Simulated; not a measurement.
**NaGdS2 (NaFeO2 type): zero-pressure volume and bulk modulus with RPBE + D4**

One table from this session's results is given with a row withheld; the runs are named, their logs left out.

Method: DFT RPBE + D4 with U = 6 eV on Gd 4f, scalar-relativistic, plane waves, PAW.

4 further runs of the same task are left out: 2 that didn't finish, 2 set aside as unsound or not needed.

### The starting structure

Symmetry: R-3m, No. 166, trigonal system. Conventional cell: a = 4.018 Å, b = 4.018 Å, c = 19.874 Å, α = 90.00°, β = 90.00°, γ = 120.00°. Na (site symmetry -3m) is surrounded by 6 S at 2.93 Å. Gd (site symmetry -3m) is surrounded by 6 S at 2.78 Å. S (site symmetry 3m) is surrounded by 3 Gd at 2.78 Å and 3 Na at 2.93 Å.

As a file:

```cif
data_structure
_symmetry_space_group_name_H-M 'R-3m:H'
_symmetry_Int_Tables_number 166
_cell_length_a 4.0180
_cell_length_b 4.0180
_cell_length_c 19.8744
_cell_angle_alpha 90.000
_cell_angle_beta 90.000
_cell_angle_gamma 120.000
_cell_volume 277.87
loop_
_atom_site_label
_atom_site_type_symbol
_atom_site_symmetry_multiplicity
_atom_site_Wyckoff_symbol
_atom_site_fract_x
_atom_site_fract_y
_atom_site_fract_z
_atom_site_occupancy
Na1 Na 3 b 0.66667 0.33333 0.83333 1
Gd1 Gd 3 a 0.00000 0.00000 0.00000 1
S1 S 6 c 0.33333 0.66667 0.92300 1
```

At PBE+U (U_eff = 6 eV on Gd 4f), an earlier run found 0.87 GPa for this cell of 23.156 Å³/atom (8×8×8 mesh), mesh gap 1.94 eV, moments in the atoms' spheres Gd 6.98 μB.

The first run:

input.yaml reads:

```yaml
crystal:
  lattice:
    - [2.0089879003, 1.159889705, 6.6247979989]
    - [-2.0089879003, 1.159889705, 6.6247979989]
    - [0.0, -2.31977941, 6.6247979989]
  atoms:
    - { symbol: Na, position: [0.5, 0.5, 0.5] }
    - { symbol: Gd, position: [0.0, 0.0, 0.0], spin: 7.68 }
    - { symbol: S, position: [0.2563294064, 0.2563294064, 0.2563294064] }
    - { symbol: S, position: [0.7436705936, 0.7436705936, 0.7436705936] }
basis:
  ecutwfc: 420
  ecutrho_ratio: 4
kpoints:
  mp_grid: { grid: [8, 8, 8] }
hamiltonian:
  xc: rpbe
  dispersion: d4
  hubbard: { sites: [{ species: Gd, l: f, u_eff: 6.0 }] }
scf:
  occupations: { method: gaussian, width: 0.05 }
  lower_state_search: "off"
output:
  forces: true
  stress: true
  eigenvalues: true
  populations: true
magnetization:
  spin_polarized: true
relax:
  f_tol: 0.02
  max_steps: 40
  cell: { stress_tol: 0.2, fix: [volume] }
checkpoint:
  read: start.run
  write: ck
  compress: false
  write_wavefunctions: false
  write_every: 100000
```

start.run holds the state of a PBE+U run on this cell.

On the command line:

```console
dft run input.yaml --threads 4 --pin off --max-ram 6144MiB --backend cpu --events-out ev --progress --plain --runs-dir out
```

Among the steps run: At the given cell; Stepping to 23.063 Å³/atom; Stepping to 23.025 Å³/atom; Volume × 0.98 of the new zero; Volume × 1.02 of the new zero; Volume × 0.96 of the new zero; Volume × 1.04 of the new zero.

One of the session's tables, all rows but one given; the rest of the session is left out.

It belongs to the step «Energy and pressure against volume». 

```
volume (Å³/atom)  energy (meV/atom)  pressure (GPa)
          22.104               5.00            1.84
          22.565               1.15            0.85
          23.025               0.00           -0.04
          23.486                  ?               ?
          23.946               4.73           -1.55
```

**Question.** Estimate the row for volume (Å³/atom) = 23.486.

Worked estimate for «energy (meV/atom)». A straight line through the neighbours (23.025, 0.00) and (23.946, 4.73) gives 0.00 + (4.73 − 0.00) × (23.486 − 23.025) / (23.946 − 23.025) = 2.37; a parabola fitted to 3 rows on both sides gives 1.20.

The run gave: energy (meV/atom): 1.28; pressure (GPa): -0.84. In «energy (meV/atom)» the line misses by +1.09 and the parabola by -0.08.

Run times: 8 of the runs behind this (inputs of 4 atoms) needed 12 to 32 s of wall time each (median 30 s), on 4 threads of Arm Neoverse V1. Of these: PBE+U fixed-volume relaxation, 30 s. The hosts were shared with other jobs. The program was a development build.
